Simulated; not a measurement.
Theory: DFT PBE, scalar-relativistic, plane waves, PAW, and for the lanthanide a 4f-in-core norm-conserving potential. Several structures of TbGa₂O₃ were relaxed, and the powder pattern of one of them was computed from 10° to 70° in 2θ (λ = 1.5406 Å; lines under 1 % are left out).

Cu Kα1 powder pattern (kinematic, no thermal factors).
| 2θ (°) | relative intensity |
| --- | --- |
| 15.87 | 48 |
| 20.74 | 27 |
| 29.66 | 45 |
| 29.99 | 48 |
| 30.80 | 100 |
| 32.05 | 1 |
| 32.69 | 54 |
| 32.85 | 50 |
| 38.84 | 51 |
| 40.87 | 34 |
| 41.38 | 31 |
| 42.20 | 8 |
| 45.04 | 5 |
| 48.92 | 21 |
| 49.62 | 21 |
| 49.84 | 23 |
| 51.49 | 22 |
| 51.98 | 12 |
| 52.51 | 13 |
| 54.03 | 2 |
| 54.44 | 2 |
| 56.00 | 2 |
| 56.20 | 2 |
| 57.65 | 23 |
| 58.05 | 22 |
| 60.46 | 2 |
| 60.92 | 15 |
| 61.50 | 15 |
| 64.15 | 18 |
| 65.37 | 12 |
| 66.33 | 19 |
| 66.46 | 7 |
| 66.55 | 7 |
| 67.02 | 3 |
| 67.12 | 10 |
| 67.76 | 9 |
| 68.51 | 2 |
| 68.87 | 2 |

Problem. Which structure gives it?
A. Space group P-3m1 (No. 164), trigonal, a = 3.981 Å, c = 6.439 Å. Tb is surrounded by 6 O at 2.43 Å; around Ga lie 1 O at 1.88 Å and 3 O at 2.36 Å; O on a site of symmetry 3m has 1 Ga at 1.88 Å and 3 Tb at 2.43 Å; 1 more site not described.
B. Space group P4/mmm (No. 123), tetragonal, a = 3.202 Å, c = 8.385 Å. Around Tb lie 6 O at 2.26–2.33 Å; around Ga lie 4 O at 2.33 Å, 1 Ga at 2.62 Å and 1 O at 2.88 Å; around O on a site of symmetry 4mm lie 1 Tb at 2.33 Å and 4 Ga at 2.33 Å; 1 more site not described.
C. Space group R-3m (No. 166), trigonal, a = 6.040 Å, c = 8.693 Å. Tb is surrounded by 6 O at 2.27 Å and 2 Ga at 2.87 Å; Ga is surrounded by 3 O at 2.25 Å and 1 Tb at 2.87 Å; O is surrounded by 2 Ga at 2.25 Å and 2 Tb at 2.27 Å.
D. Space group C2/m (No. 12), monoclinic, a = 11.163 Å, b = 4.634 Å, c = 3.547 Å, β = 90.7°. Around Tb lie 6 O at 2.32–2.33 Å and 8 Ga at 3.40 Å; around Ga lie 3 O at 2.33 Å, 2 O at 2.49 Å, 2 Ga at 3.12 Å and 4 Tb at 3.40 Å; O on a site of symmetry m has 3 Ga at 2.33 Å and 2 Tb at 2.33 Å; 1 more site not described.

Solution. D. Its strongest line, at 2θ = 30.80°, has d = λ/(2 sin θ) = 2.901 Å and is the (3 1 0) reflection of the conventional C2/m cell with a = 11.163 Å, b = 4.634 Å, c = 3.547 Å, β = 90.7°. The others have their strongest lines at 29.4° (A); 29.8° (B); 29.6° (C).

The cells needn't be stable.

The lanthanide is trivalent by construction, without f bands, f moments or other valences.
